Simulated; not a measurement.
## Calculated with an electronic-structure code: Cs$_{2}$HfBr$_{6}$, relaxation

Input:

```yaml
crystal:
  lattice:
    - [0.0, 5.473977, 5.473977]
    - [5.473977, 0.0, 5.473977]
    - [5.473977, 5.473977, 0.0]
  atoms:
    - { symbol: Br, position: [0.7563, 0.2437, 0.2437] }
    - { symbol: Br, position: [0.2437, 0.7563, 0.2437] }
    - { symbol: Br, position: [0.2437, 0.7563, 0.7563] }
    - { symbol: Br, position: [0.7563, 0.2437, 0.7563] }
    - { symbol: Br, position: [0.2437, 0.2437, 0.7563] }
    - { symbol: Br, position: [0.7563, 0.7563, 0.2437] }
    - { symbol: Hf, position: [0.0, 0.0, 0.0] }
    - { symbol: Cs, position: [0.25, 0.25, 0.25] }
    - { symbol: Cs, position: [0.75, 0.75, 0.75] }
  symmetry: { tolerance: 0.0003 }
kpoints:
  mp_grid: { grid: [4, 4, 4], shift: [0, 0, 0] }
magnetization:
  spin_polarized: false
scf:
  occupations: { method: fermi_dirac }
  lower_state_search: "off"
hamiltonian:
  pseudopotentials: { kind: paw }
  xc: r2scan
basis:
  ecutwfc: 500
  fft_grid_basis: typed
relax:
  max_steps: 80
  cell: { p_target: 0.0 }
output:
  forces: true
  stress: true
  eigenvalues: true
  bader: true
  populations: true
  elf: true
  write_potential: true
  volumetric_format: npy
  dos:
    e_range: [-12, 8]
    de: 0.05
    projected: { site_lists: { Br: [Br], Cs: [Cs], Hf: [Hf] } }
checkpoint:
  read: saved_state
```

Launch command:

```bash
dft run input.yaml --threads 2 --pin off --max-ram 3584MiB --backend cpu --events-out ev --progress --plain --runs-dir out
```

Origin of the cell: a known structure type with other elements, at an estimated volume, so it need not be a known compound.

The smearing width isn't typed, so it takes its default of 0.1 eV.

The saved state is a converged single point of the same cell.

Steps («new basis» is an SCF on plane waves selected anew at the same cell):

```tsv
step	ΔF (meV/atom)	max force component (eV/Å)	P (GPa)	volume (Å³)	SCF iterations	step was
1	0.0	0.546	-1.14	328.05	6	accepted
2	-6.4	0.334	0.72	331.17	7	accepted
3	-9.4	0.026	-0.06	330.17	6	accepted
4	-9.4	0.001	0.00	330.26	5	accepted
5	-9.5	0.001	0.00	330.26	6	new basis
```

The starting structure.

Space group Fm-3m (No. 225); the run's cell has a = 7.741 Å, b = 7.741 Å, c = 7.741 Å, α = 60.00°, β = 60.00°, γ = 60.00°. Shortest distances: Br–Hf 2.67 Å.

After:

Space group Fm-3m (No. 225); the run's cell has a = 7.759 Å, b = 7.759 Å, c = 7.759 Å, α = 60.00°, β = 60.00°, γ = 60.00°. Shortest distances: Br–Hf 2.62 Å.

```xyz
9
Lattice="0.0000 5.4862 5.4862 5.4862 0.0000 5.4862 5.4862 5.4862 0.0000" Properties=species:S:1:pos:R:3 pbc="T T T"
Br    2.6185    5.4862    5.4862
Br    5.4862    2.6185    5.4862
Br    8.3539    5.4862    5.4862
Br    5.4862    8.3539    5.4862
Br    5.4862    5.4862    2.6185
Br    5.4862    5.4862    8.3539
Hf    0.0000    0.0000    0.0000
Cs    2.7431    2.7431    2.7431
Cs    8.2293    8.2293    8.2293
```

| Quantity | Value |
| --- | --- |
| Free energy lowered by | 9.5 meV/atom |
| Volume change | 0.67 % |
| Final pressure | 0.00 GPa |
| Relaxation steps listed | 5 |
| Formation energy (elements under the same functional, gases as molecules, uncorrected) | -1.926 eV/atom |

Caveats: no spin-orbit coupling, though heavy elements are present; the relaxation held the start's symmetry, so the end may be a saddle point.

Time: 3 min on 2 threads of Intel(R) Xeon(R) Platinum 8175M CPU @ 2.50GHz (Skylake/Cascade Lake), on a shared host, peak memory 1.7 GiB, from a saved density.
